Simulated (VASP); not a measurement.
Input of a VASP 6.6.1 run:

Contents of INCAR:

```
SYSTEM = AlP
PREC = Accurate
ENCUT = 520
EDIFF = 1E-7
ISMEAR = 0
SIGMA = 0.02
LREAL = .FALSE.
LASPH = .TRUE.
NELM = 100
ALGO = Fast
ISIF = 2
LWAVE = .FALSE.
LCHARG = .FALSE.
GGA = PE
KPAR = 4
```

File KPOINTS:

```
regular mesh
0
G
  6 5 6
  0 0 0
```

The input POSCAR:

```
AlP                                     
1.0
    3.8548809918      0.0000000000      0.0000000000
    0.0000000000      5.4516249800      0.0000000000
    0.0000000000      0.0000000000      3.9184217350
  Al              P             
     2     2
Direct
     0.0000000000000000    0.0012388013025886    0.0000000000000000
     0.5000000000000000    0.5012388013025885    0.5000000000000000
     0.0000000000000000    0.2487611986974114    0.5000000000000000
     0.5000000000000000    0.7487611986974115    0.0000000000000000
```

The input KPOINTS_OPT:

```
path GXSYGZURTZ,YT,UX,SR
20
line-mode
reciprocal
 0.0000000000  0.0000000000  0.0000000000  G
-0.5000000000  0.0000000000  0.0000000000  X

-0.5000000000  0.0000000000  0.0000000000  X
-0.5000000000  0.0000000000 -0.5000000000  S

-0.5000000000  0.0000000000 -0.5000000000  S
 0.0000000000  0.0000000000 -0.5000000000  Y

 0.0000000000  0.0000000000 -0.5000000000  Y
 0.0000000000  0.0000000000  0.0000000000  G

 0.0000000000  0.0000000000  0.0000000000  G
 0.0000000000 -0.5000000000  0.0000000000  Z

 0.0000000000 -0.5000000000  0.0000000000  Z
-0.5000000000 -0.5000000000  0.0000000000  U

-0.5000000000 -0.5000000000  0.0000000000  U
-0.5000000000 -0.5000000000 -0.5000000000  R

-0.5000000000 -0.5000000000 -0.5000000000  R
 0.0000000000 -0.5000000000 -0.5000000000  T

 0.0000000000 -0.5000000000 -0.5000000000  T
 0.0000000000 -0.5000000000  0.0000000000  Z

 0.0000000000  0.0000000000 -0.5000000000  Y
 0.0000000000 -0.5000000000 -0.5000000000  T

-0.5000000000 -0.5000000000  0.0000000000  U
-0.5000000000  0.0000000000  0.0000000000  X

-0.5000000000  0.0000000000 -0.5000000000  S
-0.5000000000 -0.5000000000 -0.5000000000  R
```

Potentials or basis: VASP PAW PBE potentials, release 64 (Al, P).

Run with:

```console
$ cat potpaw_PBE.64/Al/POTCAR potpaw_PBE.64/P/POTCAR > POTCAR
$ mpirun -np 4 vasp_std > vasp.out
```

Question: Estimate the band gap along the path.

Answer: 1.50 eV.

Question: Predict the pressure.

Answer: 1.1 GPa.

Levels at the corners of the path, in eV from the valence-band top:
```csv
point,band 5,band 6,band 7,band 8,band 9,band 10,band 11,band 12
Γ,-2.07,-0.13,-0.03,0.00,1.50,2.38,3.13,4.40
X,-2.80,-2.80,-0.99,-0.99,3.58,3.58,5.98,6.01
X,-2.80,-2.80,-0.99,-0.99,3.58,3.58,5.98,6.02
S,-2.11,-2.11,-2.11,-2.11,1.56,1.56,2.44,2.44
S,-2.11,-2.11,-2.11,-2.11,1.56,1.56,2.44,2.44
Y,-2.84,-2.84,-0.86,-0.86,3.74,3.74,6.12,6.17
Y,-2.84,-2.84,-0.86,-0.86,3.74,3.74,6.11,6.13
Γ,-2.07,-0.13,-0.03,0.00,1.50,2.38,3.13,4.40
Γ,-2.07,-0.13,-0.03,0.00,1.50,2.38,3.13,4.40
Z,-1.44,-1.44,-1.27,-1.27,2.78,2.78,4.03,4.03
Z,-1.44,-1.44,-1.27,-1.27,2.78,2.78,4.03,4.03
U,-0.91,-0.91,-0.79,-0.79,2.64,2.64,4.65,4.65
U,-0.91,-0.91,-0.79,-0.79,2.64,2.64,4.65,4.65
R,-3.18,-3.18,-2.83,-2.83,4.32,4.32,5.88,5.88
R,-3.18,-3.18,-2.83,-2.83,4.32,4.32,5.88,5.88
T,-0.78,-0.78,-0.77,-0.77,2.79,2.79,4.80,4.80
T,-0.78,-0.78,-0.77,-0.77,2.79,2.79,4.80,4.80
Z,-1.44,-1.44,-1.27,-1.27,2.78,2.78,4.03,4.03
Y,-2.84,-2.84,-0.86,-0.86,3.74,3.74,6.11,6.12
T,-0.78,-0.78,-0.77,-0.77,2.79,2.79,4.80,4.81
U,-0.91,-0.91,-0.79,-0.79,2.64,2.64,4.65,4.65
X,-2.80,-2.80,-0.99,-0.99,3.58,3.58,5.98,6.04
S,-2.11,-2.11,-2.11,-2.11,1.56,1.56,2.44,2.44
R,-3.18,-3.18,-2.83,-2.83,4.32,4.32,5.88,5.88
```

Expect the measured gap to be larger: semilocal functionals such as PBE lack the derivative discontinuity.

The PBE band structure behind this (4 atoms in its input) took 24 s on 4 MPI ranks of Intel Xeon 6975P-C (Granite Rapids). The host was shared, so the time is rough.
